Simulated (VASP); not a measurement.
A run of VASP 6.6.1 is set up as follows.

The input INCAR:

```
PREC = Accurate
ENCUT = 500
EDIFF = 1E-7
ISMEAR = 0
SIGMA = 0.05
LREAL = F
LASPH = T
NELM = 100
ALGO = Normal
ISIF = 2
LWAVE = F
LCHARG = F
LDIPOL = T
IDIPOL = 3
DIPOL = 0.5 0.5 0.500
GGA = PE
NBANDS = 27
LVHAR = T
LVACPOTAV = T
```

The input KPOINTS:

```
Automatic mesh
0
Gamma
  18 18 1
```

File POSCAR:

```
WSe2                                    
1.0
    3.2870051579     -0.0000000152     -0.0000000000
    1.6435025555      2.8466299420      0.0000000000
    0.0000000000      0.0000000000     26.1838419647
  Se              W             
     4     2
Direct
     0.9999999990000035    0.9999999990000035    0.3135900610639187
     0.9999999990000035    0.9999999990000035    0.4423029765754261
     0.6666666650000010    0.6666666650000010    0.5581297828209655
     0.6666666650000010    0.6666666650000010    0.6868713230531627
     0.3333333320000023    0.3333333320000023    0.3780126781640550
     0.9999999979999998    0.9999999979999998    0.6224856466224692
```

Potentials or basis: VASP PAW PBE potentials, release 64 (Se, W).

Command:

```bash
$ cat potpaw_PBE.64/Se/POTCAR potpaw_PBE.64/W/POTCAR > POTCAR
$ mpirun -np 1 vasp_std > vasp.out
```

(1) What does it give for the largest force?

(2) Predict the ionisation potential of the upper face.

(3) Estimate the band gap on the k mesh.

Results:

(1) 0.112 eV/Å.

(2) 4.88 eV.

(3) 1.31 eV, indirect (least direct gap 1.58 eV).

Caveat: spin-orbit coupling is left out, which moves the levels of the heavy elements.

The PBE single point behind this (6 atoms in its input) took 3.4 min on one MPI rank of Intel Xeon 6975P-C (Granite Rapids). The host was shared, so the time is rough.
